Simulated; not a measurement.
## EuMn2P2: settings compared

Run with:

```bash
dft run input.yaml --threads 1 --pin off --max-ram 2560MiB --backend cpu --events-out ev --progress --plain --runs-dir out
```

The input file (plane waves):

```yaml
crystal:
  lattice:
    - [2.088277, 3.637732, 0.000784]
    - [-2.104057, 3.646843, 0.005412]
    - [-0.007858, 0.006074, 7.122417]
  atoms:
    - { symbol: Eu, position: [0.033395, 0.984817, 0.010582], spin: 6.6 }
    - { symbol: P, position: [0.396462, 0.297192, 0.270582] }
    - { symbol: P, position: [0.654304, 0.716717, 0.749598] }
    - { symbol: Mn, position: [0.351264, 0.247173, 0.636556], spin: 3.3 }
    - { symbol: Mn, position: [0.702034, 0.718103, 0.330574], spin: -3.3 }
kpoints:
  mp_grid: { grid: [5, 5, 3], shift: [0.5, 0.5, 0.0] }
magnetization:
  spin_polarized: true
scf:
  occupations: { method: fermi_dirac, width: 0.1455 }
hamiltonian:
  pseudopotentials: { kind: paw }
  xc: pbe
basis:
  ecutwfc: 420
output:
  forces: true
  stress: true
  eigenvalues: true
  write_density: true
  write_potential: true
  elf: true
  volumetric_format: npy
```

Origin of the cell: a strained cell with displaced atoms, so it need not be a known compound.

Output of this run (shortened):

```
band count auto-derived: 44 (N_el = 57.0; filled up to band 29; 43 by the electrons, moments and atoms)
Pseudopotentials: kind: paw
Pseudopotential: Eu, paw, valence charge 17, recommended cutoff 420 eV (normal), Eu.paw
Pseudopotential: P, paw, valence charge 5, recommended cutoff 420 eV (normal), P.paw
Pseudopotential: Mn, paw, valence charge 15, recommended cutoff 420 eV (normal), Mn.paw
Functional definition: PBE
  exchange = pbe_x(kappa = kappa, mu = beta*pi^2/3)
  correlation = pbe_c(beta = beta)
Crystal: 5 atoms, lattice volume = 108.756 Å³
Basis set: ecut = 420 eV, 2063 PW (Γ), exchange–correlation on 60×60×96 points (8 copies of the dense FFT grid, shifted against one another)
Bands: 44, of which v1, the nominal top of the filled ones, is band 29 counted from 1 (28 counted from 0)
Symmetry: 1 space group operations
[… 10 lines left out …]
Initial density: superposition of atomic densities (chi_scale 0.1, normalization cell)
Starting moments: Σ|m| = 13.2 μB on 3 of 5 sites
Functional: x = pbe(κ = 0.804, μ = 0.219515), c = pbe(β = 0.066725)
SCF iter   1: F=—  HF=-18076.920158 eV  Δρ=4.33e-2  dr2=3.11e0  dr2_m=1.48e0  M=6.806 μB ∫|m|=14.742 μB
SCF iter   2: F=—  HF=-18076.765350 eV  Δρ=3.19e-2  dr2=1.58e0  dr2_m=8.24e-1  M=6.788 μB ∫|m|=14.789 μB  defer=120
SCF iter   3: F=—  HF=-18077.483088 eV  Δρ=1.51e-2  dr2=3.16e-1  dr2_m=8.69e-2  M=6.847 μB ∫|m|=14.739 μB  defer=123
SCF iter   4: F=—  HF=-18077.446708 eV  Δρ=5.60e-3  dr2=1.21e-1  dr2_m=1.29e-2  M=6.830 μB ∫|m|=14.765 μB  defer=127
SCF iter   5: F=—  HF=-18077.489454 eV  Δρ=4.16e-3  dr2=5.01e-2  dr2_m=2.96e-3  M=6.868 μB ∫|m|=14.825 μB  defer=107
[… 7 lines left out …]
SCF iter  13: F=—  HF=-18077.499934 eV  Δρ=2.55e-5  dr2=1.44e-6  dr2_m=1.87e-7  M=6.871 μB ∫|m|=14.886 μB  defer=95
SCF iter  14: F=—  HF=-18077.499935 eV  Δρ=8.11e-6  dr2=2.67e-7  dr2_m=2.16e-8  M=6.871 μB ∫|m|=14.886 μB  defer=95
SCF iter  15: F=—  HF=-18077.499935 eV  Δρ=2.09e-6  dr2=3.84e-8  dr2_m=6.57e-10  M=6.872 μB ∫|m|=14.886 μB  defer=95
SCF iter  16: F=—  HF=-18077.499935 eV  Δρ=1.68e-6  dr2=9.00e-9  dr2_m=6.27e-10  M=6.872 μB ∫|m|=14.886 μB  defer=95
SCF iter  17: F=-18077.499935 eV  HF=-18077.499935 eV  Δρ=1.75e-6  dr2=8.40e-9  dr2_m=8.28e-10  M=6.872 μB ∫|m|=14.886 μB
SCF 1 converged in 17 iterations: F = -18077.499935 eV  dr2 = 8.40e-9
SCF converged after 17 iterations
Magnetization: 6.8715 μB (31.9358 up, 25.0642 down)
Absolute magnetization: 14.8879 μB (∫|ρ↑−ρ↓|, with the PAW one-centre terms)
Spin contamination: 3.9880 ħ² per cell (⟨S²⟩ above its minimum at these occupations)
Per-site moments (μB) at R_I (Å): [(6.594723, 1.207270), (-0.006063, 0.887109), (-0.039996, 0.864378), (3.276411, 0.864378), (-3.269170, 0.887109)]
Free energy (F): -18077.499935 eV
Harris-Foulkes:  -18077.499935 eV  (|F-HF|=7.18e-9)
Internal energy: -18077.182677 eV  (E = F + TS)
E sigma→0 (E₀):  -18077.341306 eV
Entropy (-TS):   -0.317258 eV (-63.452 meV/atom)
Fermi energy:    9.796251 eV
--- Per-component energies (eV) ---
  E_band       = -633.997607
  E_kinetic    = 1098.921588
  E_local      = -7193.230696  (includes V_loc(G=0)·N_el)
  E_nonlocal   = 1025.343858
  E_hartree    = 2943.507589
  E_xc         = -526.636671
  E_vxc        = -613.818806  (∫ρ·V_xc dr)
  E_paw        = -10128.665753  (= ΣΔE_a)
  E_vpaw       = -838.227024  (= ΣTr[D̂ρ^β])
  E_aug_tail   = -0.000013  (compensation charges beyond the density's cutoff)
  E_ewald      = -5296.422579
  E_smearing   = -0.317258  (= −TS)
[… 2 lines left out …]
  atom   1  Eu    -0.154087     0.170170    -0.272533
  atom   2  P     -2.293170     1.008896     0.270417
  atom   3  P      3.066020    -1.340221     0.107891
  atom   4  Mn    -2.796596     1.620202    -1.568399
  atom   5  Mn     2.177817    -1.459037     1.462607
  max |Σ_I F_I| component: 1.74e-5 eV/Å
--- Stress (GPa, compression-positive) ---
        3.017220      -4.442306       3.058677
       -4.442305      -3.356931      -2.274953
        3.058677      -2.274953      -6.523531
  P = ⅓ Tr σ = -2.2877 GPa (-22.877 kbar)
```

The same input was run again with these changes:

1. `scf.occupations.width` 0.1455 → default; `scf.occupations.method` fermi_dirac → tetrahedron
2. `hamiltonian.xc` pbe → revpbe
3. `total_charge` default → -4; `scf.max_iter` default → 80

```csv
run,end,SCF iterations,P (GPa),max force component (eV/Å),moment (μB),ΔE(σ→0) (meV/atom)
base,converged,17,-2.29,3.066,6.87,0
1,converged,20,-1.57,3.167,6.94,-1.41
2,converged,18,-0.22,3.172,6.88,–
3,converged,19,–,2.316,7.03,–
```

Energies are compared only where functional, datasets, charge and starting cell are the same.

Not properties of the system: run 3 (a charge that the system can't hold).

Caveats of the base run: f shells without a U or exact exchange are poorly placed; no spin-orbit coupling, though heavy elements are present; one start, so the magnetic state may not be the lowest; the k mesh is coarse if the cell is a metal.

Run 1: forces and stress under tetrahedra may miss the slope of the energy.
Run 2: forces of this functional can be a tenth off on datasets made under PBE.
Run 3: charged cell with a uniform background, whose pressure depends on convention.

The base run took 36 s on 1 thread of Intel(R) Xeon(R) 6975P-C (Granite Rapids), with other jobs on the host, peak memory 0.63 GiB, from the program's own first density.
